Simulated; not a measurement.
A trial structure of SrSi was built thus: random cell by space group and Wyckoff sites (P4mm, No. 99). The dimensions are guesses.

```
CELL_PARAMETERS angstrom
4.75316 0.00000 0.00000
0.00000 4.75316 0.00000
0.00000 0.00000 2.91461
ATOMIC_POSITIONS crystal
Sr 0.00000 0.00000 0.22897
Si 0.50000 0.50000 0.76954
```

Level of theory: DFT PBE, scalar-relativistic, plane waves, PAW. Cutoff 420 eV, Gaussian smearing, Γ-centred meshes. Cell and atoms relax first on a coarse mesh and then on a finer one. In between, the cell is made exact in the group found at 0.06 Å. In metals the finer mesh still leaves noise of several meV/atom or more. The steps can't lower the symmetry of their start. No spin polarisation.

A guess keeps its type if space group and coordination stay and the shape of the cell changes little (axis ratios within about 15 %, angles within 6°); the volume may change.

Q: Will the relaxed cell still be of the starting type?

A: It doesn't keep its type. The symmetry goes from P4mm (No. 99) to P4/mmm (No. 123). The end has the tetragonally distorted caesium chloride type. At a tolerance of 0.15 Å it has Pm-3m, and so small a departure can be an unfinished slide or mesh noise. The volume per atom shrinks by 16.5 %, from 32.9 to 27.5 Å³. The shortest distance goes from 2.91 Å (Si–Si and Sr–Sr) to 3.29 Å (Sr–Si). Counting neighbours within 15 % of an atom's shortest distance, the start has Si 2, Sr 2 and the end Si 10, Sr 10. In detail, at the end Sr has 8 Si at 3.29 Å and 6 Sr at 3.71–3.85 Å; Si has 8 Sr at 3.29 Å and 6 Si at 3.71–3.85 Å.

```
CELL_PARAMETERS angstrom
3.84687 0.00000 0.00000
0.00000 3.84687 0.00000
0.00000 0.00000 3.71420
ATOMIC_POSITIONS crystal
Sr 0.00000 0.00000 0.00000
Si 0.50000 0.50000 0.50000
```

The last run used a 14×14×16 mesh (in the run's order of axes) for its 2-atom cell and Gaussian smearing of 0.10 eV. A structure relaxed within its symmetry needn't be a true minimum.

Wall-clock times with 2 atoms in the input, where recorded: PBE single point, 3.3 s; PBE cell relaxation (2 runs), 30 s to 2.3 min each. They ran on one thread of Arm Neoverse N1. Launch command: `dft run input.yaml --threads 1 --pin off --max-ram 2560MiB --backend cpu --events-out ev --progress --plain --runs-dir out`. This isn't a like-for-like benchmark. The hosts were shared, so the times are rough. The program was a development build.
